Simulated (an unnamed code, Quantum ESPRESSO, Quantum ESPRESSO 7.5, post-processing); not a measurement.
## BaO(001): dielectric constant from slabs in a field

Wanted: electronic and ionic screening from finite-field slabs, the first being BaO(001), 5 layers.

Program: Quantum ESPRESSO 7.5. Level of theory: plane-wave DFT, LDA, GBRV ultrasoft pseudopotentials (geometry by the unnamed code with PAW datasets; geometry under PBE). Results are calculated unless marked as measured.

Report form: the programs' logs are mostly left out.

**1. The starting structure**

The cell holds 10 atoms: 5 Ba and 5 O. Its edges and angles: a = 3.967 Å, b = 3.967 Å, c = 27.220 Å, α = 90.0°, β = 90.0°, γ = 90.0°. It derives from BaO. Vacuum lies along c.

**2. Relaxation with the unnamed code, 5 layers**

The geometry comes first, from a plane-wave PAW code, so that the later runs on this slab share one structure.

input.yaml reads:

```yaml
crystal:
  lattice:
    - [3.9668690425, 0.0, 0.0]
    - [0.0, 3.9668690425, 0.0]
    - [0.0, 0.0, 27.22]
  atoms:
    - { symbol: Ba, position: [0.0, 0.0, 0.293901543] }
    - { symbol: O, position: [0.5, 0.5, 0.293901543] }
    - { symbol: Ba, position: [0.5, 0.5, 0.3969507715] }
    - { symbol: O, position: [0.0, 0.0, 0.3969507715] }
    - { symbol: Ba, position: [0.0, 0.0, 0.5] }
    - { symbol: O, position: [0.5, 0.5, 0.5] }
    - { symbol: Ba, position: [0.5, 0.5, 0.6030492285] }
    - { symbol: O, position: [0.0, 0.0, 0.6030492285] }
    - { symbol: Ba, position: [0.0, 0.0, 0.706098457] }
    - { symbol: O, position: [0.5, 0.5, 0.706098457] }
kpoints:
  mp_grid: { grid: [6, 6, 1] }
hamiltonian:
  xc: pbe
scf:
  occupations: { method: fixed }
  convergence: { dr2_threshold: 1.0e-09 }
efield:
  axis: 3
  dipole_correction: true
  ramp_position: 0.97
  ramp_width: 0.04
relax:
  f_tol: 0.003
output:
  write_potential: true
  write_density: true
  volumetric_format: npy
```

Command:

```bash
dft run input.yaml --threads 8 --pin off --max-ram 16384MiB --backend cpu --events-out ev --progress --plain --runs-dir out
```

Wall time 16 s (8 threads of Arm Neoverse V2, shared host); peak memory 1.1 GiB; 1.9 min of CPU time.

Step by step:

| step | energy less that of the first step (eV) | largest force component (eV/Å) |
| --- | --- | --- |
| 1 | 0.0000 | 0.6097 |
| 2 | -0.0423 | 0.7841 |
| 3 | -0.1494 | 0.0386 |
| 4 | -0.1522 | 0.0241 |
| 5 | -0.1524 | 0.0083 |
| 6 | -0.1524 | 0.0003 |

The atoms that moved most (Å):

| atom | dx | dy | dz | length |
| --- | --- | --- | --- | --- |
| O2 | 0.000 | 0.000 | 0.235 | 0.235 |
| O10 | 0.000 | 0.000 | -0.235 | 0.235 |
| Ba9 | 0.000 | 0.000 | -0.104 | 0.104 |
| Ba1 | 0.000 | 0.000 | 0.104 | 0.104 |
| O8 | 0.000 | 0.000 | 0.059 | 0.059 |
| O4 | 0.000 | 0.000 | -0.059 | 0.059 |
| Ba3 | 0.000 | 0.000 | 0.014 | 0.014 |
| Ba7 | 0.000 | 0.000 | -0.014 | 0.014 |

The relaxation lowers the energy by 15 meV an atom.

Read from the output:

| Quantity | Value |
| --- | --- |
| free energy | -32597.0816 eV |
| gap by band count | 2.193 eV |
| symmetry operations | 8 |
| dipole along the normal | 2.16e-6 e·Å |
| valence top, on the run's zero | 2.609 eV |
| vacuum level at the upper face over the valence top of the mesh | 3.177 eV |
| vacuum level at the lower face over the valence top of the mesh | 3.177 eV |

**3. SCF with pw.x, 5 layers: no field**

The slab without a field is the reference for all differences.

Level of this step: plane-wave DFT, LDA, GBRV ultrasoft pseudopotentials (Quantum ESPRESSO 7.5).

n5.f0.in reads:

```
&control
  prefix = 'n5.f0'
  outdir = './out'
  pseudo_dir = './pseudo'
  calculation = 'scf'
  tprnfor = .true.
  tefield = .true.
  dipfield = .true.
/
&system
  ibrav = 0
  nat = 10
  ntyp = 2
  ecutwfc = 40
  ecutrho = 200
  occupations = 'fixed'
  edir = 3
  emaxpos = 0.97
  eopreg = 0.04
  eamp = 0.0
/
&electrons
  conv_thr = 1e-10
  mixing_beta = 0.5
  electron_maxstep = 120
/
ATOMIC_SPECIES
  Ba  137.3270  ba_lda_v1.uspp.F.UPF
  O   15.9990  o_lda_v1.2.uspp.F.UPF
CELL_PARAMETERS angstrom
  3.96686904250000 0.00000000000000 0.00000000000000
  0.00000000000000 3.96686904250000 0.00000000000000
  0.00000000000000 0.00000000000000 27.22000000000000
ATOMIC_POSITIONS crystal
  Ba  0.000000000000 0.000000000000 0.297719411348
  O   0.500000000000 0.500000000000 0.302552480483
  Ba  0.500000000000 0.500000000000 0.397474501464
  O   -0.000000000000 0.000000000000 0.394790887951
  Ba  -0.000000000000 0.000000000000 0.499999989363
  O   0.500000000000 0.500000000000 0.499999997528
  Ba  0.500000000000 0.500000000000 0.602525499756
  O   0.000000000000 0.000000000000 0.605209121221
  Ba  0.000000000000 0.000000000000 0.702280582741
  O   0.500000000000 0.500000000000 0.697447528143
K_POINTS automatic
  6 6 1 0 0 0
```

Command:

```bash
OMP_NUM_THREADS=1 mpirun -n 8 pw.x -nk 2 -in n5.f0.in > n5.f0.out
```

Read from the output:

```
free energy                    : -6997.0586 eV
dipole along the normal        : 0 e·Å
valence top, on the run's zero : 2.285 eV
```

The run needed 20 iterations to bring the estimated error under 1e-10 Ry; the largest force on any atom, held or free, is 0.31 eV/Å.

**4. Potential by pp.x, 5 layers**

The vacuum level is read from the electrostatic potential (plot_num = 11), averaged over planes.

n5.f0.pot.in reads:

```
&inputpp
  prefix = 'n5.f0'
  outdir = './out'
  filplot = 'n5.f0.pot.dat'
  plot_num = 11
/
```

Command:

```bash
OMP_NUM_THREADS=1 mpirun -n 8 pp.x -in n5.f0.pot.in > n5.f0.pot.out
```

This step gave:

```
slope of the potential above                                          : 2.62e-4 eV/Å
upper vacuum line continued to the top atoms, over the valence top    : 3.532 eV
slope of the potential below                                          : -1.81e-4 eV/Å
lower vacuum line continued to the bottom atoms, over the valence top : 3.532 eV
vacuum level at the upper face over the valence top of the mesh       : 3.533 eV
vacuum level at the lower face over the valence top of the mesh       : 3.533 eV
```

The potential energy, planar mean oscillates, so the rows of the table below give means over windows of 2.84 Å about each position, cut where the curve ends. Its maxima inside the range that stand out by 2 % of the span (Å: eV): 9.4: 2.19, 12.2: 1.94, 15.0: 1.94, 17.8: 2.19. Its minima: 8.2: -7.94, 10.8: -7.93, 13.6: -8.22, 16.4: -7.93, 19.1: -7.94.

Electrostatic potential energy of an electron, with the sawtooth; zero at the highest filled level of the SCF mesh. The potential energy, planar mean by z; means over each step:

z (Å), potential energy, planar mean (eV) and a bar from the least value:
```
     1.42       3.53 ##############################
     4.26       3.52 ##############################
     7.10      -0.62 ########
     9.94      -2.22 
    12.78      -2.16 
    15.62      -2.05 #
    18.46      -2.06 #
    21.30       2.96 ###########################
    24.14       3.53 ##############################
    26.98       3.53 ##############################
```

The vacuum is flat to 0.3 meV/Å, so its level is well defined. Inside the slab the curve depends on the local part of the pseudopotentials; only the vacuum level has a meaning of its own.

**5. Ground state, 5 layers: field 0.1 V/Å**

With the ions clamped, only the electrons screen the field of 0.1 V/Å.

n5.f1.in is the input of step 3 with these lines changed:

```diff
@@ -1,3 +1,3 @@
 &control
-  prefix = 'n5.f0'
+  prefix = 'n5.f1'
   outdir = './out'
@@ -19,3 +19,3 @@
   eopreg = 0.04
-  eamp = 0.0
+  eamp = 0.00194469
 /
```

Command:

```bash
OMP_NUM_THREADS=1 mpirun -n 8 pw.x -nk 2 -in n5.f1.in > n5.f1.out
```

Numbers from this step:

```
free energy                    : -6997.0637 eV
dipole along the normal        : 0.1013 e·Å
valence top, on the run's zero : 2.357 eV
```

**6. Potential by pp.x, 5 layers**

n5.f1.pot.in reads:

```
&inputpp
  prefix = 'n5.f1'
  outdir = './out'
  filplot = 'n5.f1.pot.dat'
  plot_num = 11
/
```

Command:

```bash
OMP_NUM_THREADS=1 mpirun -n 8 pp.x -in n5.f1.pot.in > n5.f1.pot.out
```

Read from the output:

```
slope of the potential above                                          : 0.1002 eV/Å
upper vacuum line continued to the top atoms, over the valence top    : 3.445 eV
slope of the potential below                                          : 0.09974 eV/Å
lower vacuum line continued to the bottom atoms, over the valence top : 3.508 eV
```

The slope in the vacuum is 0.100 eV/Å for an applied 0.10 V/Å, as it should be.

Each curve counts from the valence top of its own run.

The potential energy (potential at 0.0 V/Å) oscillates, so the rows of the table below give means over windows of 2.84 Å about each position, cut where the curve ends. Its maxima inside the range that stand out by 2 % of the span (Å: eV): 9.4: 2.19, 12.2: 1.94, 15.0: 1.94, 17.8: 2.19. Its minima: 8.2: -7.94, 10.8: -7.93, 13.6: -8.22, 16.4: -7.93, 19.1: -7.94.

The runs together. Table of potential energy by z; means over each step:

| z (Å) | potential at 0.0 V/Å (eV) | potential at 0.1 V/Å (eV) |
| --- | --- | --- |
| 1.42 | 3.53 | 2.86 |
| 4.26 | 3.52 | 3.11 |
| 7.10 | -0.623 | -0.821 |
| 9.94 | -2.22 | -2.36 |
| 12.78 | -2.16 | -2.24 |
| 15.62 | -2.05 | -2.06 |
| 18.46 | -2.06 | -2.01 |
| 21.30 | 2.96 | 3.11 |
| 24.14 | 3.53 | 3.95 |
| 26.98 | 3.53 | 3.94 |

**7. Clamped-ion dielectric constant from the field inside the slab, 5 layers**

This step gave:

| Property | Result |
| --- | --- |
| change of slope in the vacuum | 0.09993 eV/Å |
| polarisability a cell | 14.59 Å³ |
| sheet polarisability 4πα/A | 11.65 Å |
| change of slope inside | 0.02402 eV/Å |
| dielectric constant | 4.160 |

Running mean over one layer period, set to zero at the slab's centre. Table of change of the potential energy, second field less first by z:

z (Å), change of the potential energy, second field less first (eV) and a bar from the least value:
```
        0     -0.148 ###########
        1     -0.559 
        2     -0.576 
        3     -0.476 ###
        4     -0.377 #####
        5     -0.281 ########
        6     -0.198 ##########
        7     -0.143 ###########
        8     -0.115 ############
        9     -0.097 #############
       10     -0.081 #############
       11     -0.062 ##############
       12     -0.039 ##############
       13     -0.015 ###############
       14      0.009 ###############
       15      0.033 ################
       16      0.057 #################
       17      0.077 #################
       18      0.094 ##################
       19      0.111 ##################
       20      0.136 ###################
       21      0.187 ####################
       22      0.266 ######################
       23      0.361 #########################
       24      0.460 ###########################
       25      0.559 ##############################
       26      0.404 ##########################
       27     -0.048 ##############
```

ε = 0.0999 / 0.0240 = 4.16.

**8. Relaxing the ions, 5 layers: ions relaxed in a field of 0.0 V/Å**

For the ionic share, the slab is first relaxed tightly without a field, by the same code.

n5.r0.in is the input of step 5 with these lines changed:

```diff
@@ -1,9 +1,11 @@
 &control
-  prefix = 'n5.f1'
+  prefix = 'n5.r0'
   outdir = './out'
   pseudo_dir = './pseudo'
-  calculation = 'scf'
-  tprnfor = .true.
+  nstep = 30
+  forc_conv_thr = 5e-05
+  calculation = 'relax'
   tefield = .true.
   dipfield = .true.
+  etot_conv_thr = 1e-07
 /
@@ -19,3 +21,3 @@
   eopreg = 0.04
-  eamp = 0.00194469
+  eamp = 0.0
 /
@@ -25,2 +27,4 @@
   electron_maxstep = 120
+/
+&ions
 /
```

Command:

```bash
OMP_NUM_THREADS=1 mpirun -n 8 pw.x -nk 2 -in n5.r0.in > n5.r0.out
```

Relaxation path:

| step | energy less that of the first step (eV) | largest force (eV/Å) |
| --- | --- | --- |
| 1 | 0.0000 | 0.3101 |
| 2 | -0.0047 | 0.2758 |
| 3 | -0.0096 | 0.2396 |
| 4 | -0.0164 | 0.1884 |
| 5 | -0.0251 | 0.1707 |
| 6 | -0.0352 | 0.1614 |
| 7 | -0.0438 | 0.1833 |
| 8 | -0.0479 | 0.1958 |
| 9 | -0.0539 | 0.1912 |
| 10 | -0.0630 | 0.1677 |
| 11 | -0.0720 | 0.1259 |
| 12 | -0.0738 | 0.1203 |
| 13 | -0.0760 | 0.0879 |
| 14 | -0.0779 | 0.0745 |
| 15 | -0.0787 | 0.0479 |
| 16 | -0.0791 | 0.0202 |
| 17 | -0.0791 | 0.0060 |
| 18 | -0.0792 | 0.0019 |
| 19 | -0.0792 | 0.0010 |

The atoms that moved most (Å):

| atom | dx | dy | dz | length |
| --- | --- | --- | --- | --- |
| Ba9 | 0.000 | 0.000 | -0.170 | 0.170 |
| Ba1 | 0.000 | 0.000 | 0.170 | 0.170 |
| O10 | 0.000 | 0.000 | -0.160 | 0.160 |
| O2 | 0.000 | 0.000 | 0.160 | 0.160 |
| O8 | 0.000 | 0.000 | -0.106 | 0.106 |
| O4 | 0.000 | 0.000 | 0.106 | 0.106 |
| Ba7 | 0.000 | 0.000 | -0.102 | 0.102 |
| Ba3 | 0.000 | 0.000 | 0.102 | 0.102 |

Final coordinates:

```xyz
10
Lattice="3.9669 0.0000 0.0000 0.0000 3.9669 0.0000 0.0000 0.0000 27.2200" Properties=species:S:1:pos:R:3
Ba    0.0000    0.0000    8.2744
O     1.9834    1.9834    8.3954
Ba    1.9834    1.9834   10.9209
O     0.0000    0.0000   10.8518
Ba    0.0000    0.0000   13.6100
O     1.9834    1.9834   13.6100
Ba    1.9834    1.9834   16.2991
O     0.0000    0.0000   16.3682
Ba    0.0000    0.0000   18.9456
O     1.9834    1.9834   18.8246
```

The relaxation lowers the energy by 8 meV an atom.

This step gave:

| Quantity | Value |
| --- | --- |
| free energy | -6997.1377 eV |
| dipole along the normal | 0 e·Å |
| valence top, on the run's zero | 2.383 eV |

**9. Electrostatic potential, 5 layers**

n5.r0.pot.in reads:

```
&inputpp
  prefix = 'n5.r0'
  outdir = './out'
  filplot = 'n5.r0.pot.dat'
  plot_num = 11
/
```

Command:

```bash
OMP_NUM_THREADS=1 mpirun -n 8 pp.x -in n5.r0.pot.in > n5.r0.pot.out
```

This step gave:

```
slope of the potential above                                          : 2.45e-4 eV/Å
upper vacuum line continued to the top atoms, over the valence top    : 3.500 eV
slope of the potential below                                          : -1.73e-4 eV/Å
lower vacuum line continued to the bottom atoms, over the valence top : 3.501 eV
vacuum level at the upper face over the valence top of the mesh       : 3.502 eV
vacuum level at the lower face over the valence top of the mesh       : 3.502 eV
```

**10. Relaxation with pw.x, 5 layers: ions relaxed in a field of 0.1 V/Å**

Then it is relaxed in the field: cations and anions move against each other.

n5.r1.in is the input of step 8 with these lines changed:

```diff
@@ -1,3 +1,3 @@
 &control
-  prefix = 'n5.r0'
+  prefix = 'n5.r1'
   outdir = './out'
@@ -21,3 +21,3 @@
   eopreg = 0.04
-  eamp = 0.0
+  eamp = 0.00194469
 /
```

Command:

```bash
OMP_NUM_THREADS=1 mpirun -n 8 pw.x -nk 2 -in n5.r1.in > n5.r1.out
```

Numbers from this step:

| Property | Result |
| --- | --- |
| free energy | -6997.1437 eV |
| dipole along the normal | 0.1186 e·Å |
| valence top, on the run's zero | 2.397 eV |

Against the field-free geometry the cations move by +0.0032 Å and the anions by -0.0032 Å along the field, on average.

**11. Electrostatic potential, 5 layers**

n5.r1.pot.in reads:

```
&inputpp
  prefix = 'n5.r1'
  outdir = './out'
  filplot = 'n5.r1.pot.dat'
  plot_num = 11
/
```

Command:

```bash
OMP_NUM_THREADS=1 mpirun -n 8 pp.x -in n5.r1.pot.in > n5.r1.pot.out
```

This step gave:

| Quantity | Value |
| --- | --- |
| slope of the potential above | 0.1002 eV/Å |
| upper vacuum line continued to the top atoms, over the valence top | 3.353 eV |
| slope of the potential below | 0.09976 eV/Å |
| lower vacuum line continued to the bottom atoms, over the valence top | 3.650 eV |

The slope in the vacuum is 0.100 eV/Å for an applied 0.10 V/Å, as it should be.

**12. Relaxed-ion response of the slab in a field, 5 layers**

This step gave:

- change of slope in the vacuum: 0.09994 eV/Å
- polarisability a cell: 17.10 Å³
- sheet polarisability 4πα/A: 13.65 Å
- change of slope inside: -0.001272 eV/Å
- dielectric constant: -78.60

Running mean over one layer period, set to zero at the slab's centre. Table of change of the potential energy, second field less first by z:

z (Å), change of the potential energy, second field less first (eV) and a bar from the least value:
```
        0     -0.131 ###########
        1     -0.477 
        2     -0.479 
        3     -0.379 ###
        4     -0.279 ######
        5     -0.182 ##########
        6     -0.091 ############
        7     -0.036 ##############
        8     -0.014 ###############
        9     -0.020 ###############
       10     -0.018 ###############
       11     -0.012 ###############
       12     -0.001 ###############
       13      0.003 ###############
       14     -0.001 ###############
       15      0.000 ###############
       16      0.008 ################
       17      0.019 ################
       18      0.021 ################
       19      0.012 ################
       20      0.023 ################
       21      0.072 ##################
       22      0.161 #####################
       23      0.258 ########################
       24      0.357 ###########################
       25      0.456 ##############################
       26      0.334 ##########################
       27     -0.047 ##############
```

With free ions the inner slope is small and wavy, so this ratio hangs on the window of the fit and is not taken as the result.

ε = 0.0999 / -0.0013 = -78.60.

**13. Relaxation with the unnamed code, 9 layers**

Level of this step: plane-wave DFT, PBE, unnamed-code PAW (unnamed code).

System of this step: BaO(001), 9 layers. The cell holds 18 atoms: 9 Ba and 9 O. Its edges and angles: a = 3.967 Å, b = 3.967 Å, c = 38.440 Å, α = 90.0°, β = 90.0°, γ = 90.0°. It derives from BaO. Vacuum lies along c.

input.yaml, the sections that differ from step 2:

```yaml
crystal:
  lattice:
    - [3.9668690425, 0.0, 0.0]
    - [0.0, 3.9668690425, 0.0]
    - [0.0, 0.0, 38.44]
  atoms:
    - { symbol: Ba, position: [0.0, 0.0, 0.2081165453] }
    - { symbol: O, position: [0.5, 0.5, 0.2081165453] }
    - { symbol: Ba, position: [0.5, 0.5, 0.2810874089] }
    - { symbol: O, position: [0.0, 0.0, 0.2810874089] }
    - { symbol: Ba, position: [0.0, 0.0, 0.3540582726] }
    - { symbol: O, position: [0.5, 0.5, 0.3540582726] }
    - { symbol: Ba, position: [0.5, 0.5, 0.4270291363] }
    - { symbol: O, position: [0.0, 0.0, 0.4270291363] }
    - { symbol: Ba, position: [0.0, 0.0, 0.5] }
    - { symbol: O, position: [0.5, 0.5, 0.5] }
    - { symbol: Ba, position: [0.5, 0.5, 0.5729708637] }
    - { symbol: O, position: [0.0, 0.0, 0.5729708637] }
    - { symbol: Ba, position: [0.0, 0.0, 0.6459417274] }
    - { symbol: O, position: [0.5, 0.5, 0.6459417274] }
    - { symbol: Ba, position: [0.5, 0.5, 0.7189125911] }
    - { symbol: O, position: [0.0, 0.0, 0.7189125911] }
    - { symbol: Ba, position: [0.0, 0.0, 0.7918834547] }
    - { symbol: O, position: [0.5, 0.5, 0.7918834547] }
# kpoints, hamiltonian, scf, efield, relax, output: as in step 2
```

Command:

```bash
dft run input.yaml --threads 8 --pin off --max-ram 16384MiB --backend cpu --events-out ev --progress --plain --runs-dir out
```

Run time: 48 s. Hardware: 8 threads; peak memory 2.2 GiB; 6.1 min of CPU time.

The steps of the relaxation:

| step | energy less that of the first step (eV) | largest force component (eV/Å) |
| --- | --- | --- |
| 1 | 0.0000 | 0.6108 |
| 2 | -0.0497 | 0.7828 |
| 3 | -0.1699 | 0.0829 |
| 4 | -0.1767 | 0.0457 |
| 5 | -0.1777 | 0.0065 |
| 6 | -0.1777 | 0.0006 |

Forces are held to the 8 operations that the run works with; a distortion that breaks them can't arise in this run.

The atoms that moved most (Å):

| atom | dx | dy | dz | length |
| --- | --- | --- | --- | --- |
| O2 | 0.000 | 0.000 | 0.308 | 0.308 |
| O18 | 0.000 | 0.000 | -0.308 | 0.308 |
| Ba17 | 0.000 | 0.000 | -0.164 | 0.164 |
| Ba1 | 0.000 | 0.000 | 0.164 | 0.164 |
| O6 | 0.000 | 0.000 | 0.114 | 0.114 |
| O14 | 0.000 | 0.000 | -0.114 | 0.114 |
| Ba15 | 0.000 | 0.000 | -0.074 | 0.074 |
| Ba3 | 0.000 | 0.000 | 0.074 | 0.074 |

The relaxation lowers the energy by 10 meV an atom.

This step gave:

```
free energy                                                     : -58675.2785 eV
gap by band count                                               : 2.133 eV
dipole along the normal                                         : 1.59e-6 e·Å
valence top, on the run's zero                                  : 4.212 eV
vacuum level at the upper face over the valence top of the mesh : 3.171 eV
vacuum level at the lower face over the valence top of the mesh : 3.171 eV
```

[end of part 1 of 2]

[Logs are printed without paths, hosts, clocks, repeated set-up lines and the standing remarks that a program may print on its own settings, such as how far it seeks lower states.]

[Hosts, paths, dates, database ids (printed as entryN), source tags and the programs' standing remarks are cut or masked in the printed files.]

[Maps of the electrostatic potential energy from the unnamed code leave out the sawtooth potential of an applied field or a dipole correction, so their vacuum need not be flat; planar profiles and work functions include it.]
